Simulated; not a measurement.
## Structures of NaSb3: which is lowest?

Plane-wave DFT with scalar-relativistic PAW potentials, cutoff 420 eV, Γ-centred meshes chosen by cell and gap, Gaussian smearing with energies taken to zero width. Every cell was relaxed (cell and atoms) in a run of its own, within the symmetry of its start. Functional: PBE.

Relaxed structures (starts from databases or built by putting these elements on another compound's sites):
A. R-3c, 8 atoms in the computed cell, a = 8.435 Å, c = 11.589 Å; sites (symmetry × multiplicity) Na -3. × 6, Sb .2 × 18; start: built
B. Fm-3m, 4 atoms in the computed cell, a = 7.613 Å; sites (symmetry × multiplicity) Na m-3m × 4, Sb -43m × 8 + m-3m × 4; start: built

**Question.** Rank them by energy. Could pressure change the order?

**Answer.**
```csv
structure,group,E − E(lowest) (meV/atom),V (Å³/atom),gap on mesh (eV)
B,Fm-3m,0.0,27.58,0.00
A,R-3c,11.1,29.75,0.00
```

B is lowest, 11 meV/atom under A. The lowest is also the densest of these, so pressure wouldn't bring one of the others in at first order. Other structures may lie lower than all of these, and vibrations aren't counted.

Spin-orbit coupling is left out, which matters for the bands of heavy elements.

Of two timed runs behind this (PBE cell relaxation; inputs of 4 to 8 atoms), the shorter took 13 s of wall time and the longer 46 s, on one thread of AMD EPYC 7R43 (Zen 3). Launch command: `dft run input.yaml --threads 1 --pin off --max-ram 2560MiB --backend cpu --events-out ev --progress --plain --runs-dir out`. The hosts were shared, and the program was a development build.
